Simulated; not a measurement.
# Kick test of a cell of KBrF4

The cell was found from a structure generator's guess, not taken from experiment.

The calculation used DFT PBE, scalar-relativistic, plane waves, PAW. Settings: cutoff 420 eV, Γ-centred mesh 6×6×6 on the computed 12-atom cell, Gaussian smearing of 0.02 eV; no spin polarisation.

The cell below (12 atoms, space group I4/mcm (No. 140)) is relaxed within its symmetry.

```xyz
12
Lattice="-3.1764 3.1764 5.6612 3.1764 -3.1764 5.6612 3.1764 3.1764 -5.6612" Properties=species:S:1:pos:R:3 pbc="T T T"
K     0.0000    0.0000    8.4919
K     0.0000    0.0000    2.8306
Br    3.1764    0.0000    0.0000
Br    0.0000    3.1764    0.0000
F    -0.9681    2.2083    7.0313
F    -0.9681    2.2083    4.2911
F     4.1445    0.9681   -1.3701
F     2.2083    0.9681    4.2911
F     4.1445    0.9681    1.3701
F     2.2083    0.9681    7.0313
F     0.9681    2.2083    1.3701
F     0.9681    2.2083   -1.3701
```

For the test it was strained at random (σ = 1.5 % a component), the atoms were moved at random (σ = 0.05 Å), and all was relaxed again on a coarse 4×4×4 mesh (in the run’s order of axes) with 0.10 eV smearing, with no symmetry imposed.

Question: Does it come back?

Answer: It returns, within 1 meV/atom of the unmoved cell on that mesh and with the same symmetry when read at 0.1 Å (C2/c at 0.01 Å, so small strains and shifts remain). So it is stable against the distortions that fit this cell and that this random move excites. Modes that don't fit the cell aren't tested.

Wall time of the runs with 12 atoms in the input, where recorded: PBE single point, 9.1 s; PBE cell relaxation (2 runs), 2.4 to 6.4 min each. They ran on one thread of Arm Neoverse V1. Launch command: `dft run input.yaml --threads 1 --pin off --max-ram 2560MiB --backend cpu --events-out ev --progress --plain --runs-dir out`. Each time covers all that its run computed. The hosts were shared, so the times are rough. The program was a development build.
